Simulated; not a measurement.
## Calculated with an electronic-structure code: Se, relaxation

Input:

```yaml
crystal:
  lattice:
    - [-0.02794743, 4.22959526, 0.00572782]
    - [3.72454467, -2.13974984, -0.00818876]
    - [-0.10934383, -0.00401068, -3.48589284]
  atoms:
    - { symbol: Se, position: [0.352302, 0.66359, 0.351552] }
    - { symbol: Se, position: [0.700067, 0.35389, 0.688229] }
    - { symbol: Se, position: [0.980116, 0.004421, 0.010893] }
kpoints:
  mp_grid: { grid: [5, 5, 5], shift: [0.0, 0.5, 0.5] }
magnetization:
  spin_polarized: false
scf:
  occupations: { method: fermi_dirac, width: 0.0146 }
  lower_state_search: "off"
hamiltonian:
  pseudopotentials: { kind: paw }
  xc: lda
basis:
  ecutwfc: 420
  fft_grid_basis: typed
relax:
  max_steps: 80
output:
  forces: true
  stress: true
  eigenvalues: true
  bader: true
  populations: true
  elf: true
  write_potential: true
  volumetric_format: npy
  dos:
    e_range: [-12, 8]
    de: 0.05
    projected: { site_lists: { Se: [Se] } }
  write_density: true
checkpoint:
  read: saved_state
```

Launch command:

```bash
dft run input.yaml --threads 2 --pin off --max-ram 3584MiB --backend cpu --events-out ev --progress --plain --runs-dir out
```

Origin of the cell: a known structure type with other elements, at an estimated volume, so it need not be a known compound.

The saved state is a converged single point of the same cell.

Steps:

| step | ΔF (meV/atom) | max force component (eV/Å) | SCF iterations | step was |
| --- | --- | --- | --- | --- |
| 1 | 0.0 | 0.383 | 5 | accepted |
| 2 | -11.0 | 0.141 | 5 | accepted |
| 3 | -13.6 | 0.048 | 6 | accepted |
| 4 | -13.8 | 0.009 | 6 | accepted |
| 5 | -13.8 | 0.009 | 6 | accepted |
| 6 | -13.8 | 0.004 | 6 | accepted |
| 7 | -13.8 | 0.005 | 6 | accepted |
| 8 | -13.9 | 0.005 | 6 | accepted |

The starting structure.

Space group P1 (No. 1); the run's cell has a = 4.230 Å, b = 4.295 Å, c = 3.488 Å, α = 91.42°, β = 90.13°, γ = 120.26°. Shortest distances: Se–Se 2.61 Å.

After:

Space group P1 (No. 1); the run's cell has a = 4.230 Å, b = 4.295 Å, c = 3.488 Å, α = 91.42°, β = 90.13°, γ = 120.26°. Shortest distances: Se–Se 2.67 Å.

```
CELL_PARAMETERS angstrom
-0.02795 4.22960 0.00573
3.72454 -2.13975 -0.00819
-0.10934 -0.00401 -3.48589
ATOMIC_POSITIONS crystal
Se 0.34855 0.67177 0.34562
Se 0.67894 0.34054 0.68327
Se 0.00500 0.00959 0.02179
```

```yaml
Free_energy_lowered_by: 13.9 meV/atom
Final_pressure: 7.70 GPa
Relaxation_steps_listed: 8
Gap_on_the_mesh: none (metal)
```

Caveats: the SCF threshold is looser than advised for a stress; the k mesh is coarse if the cell is a metal.

Time: 54 s of wall time on 2 CPU thread(s) of a shared host, from a saved density.
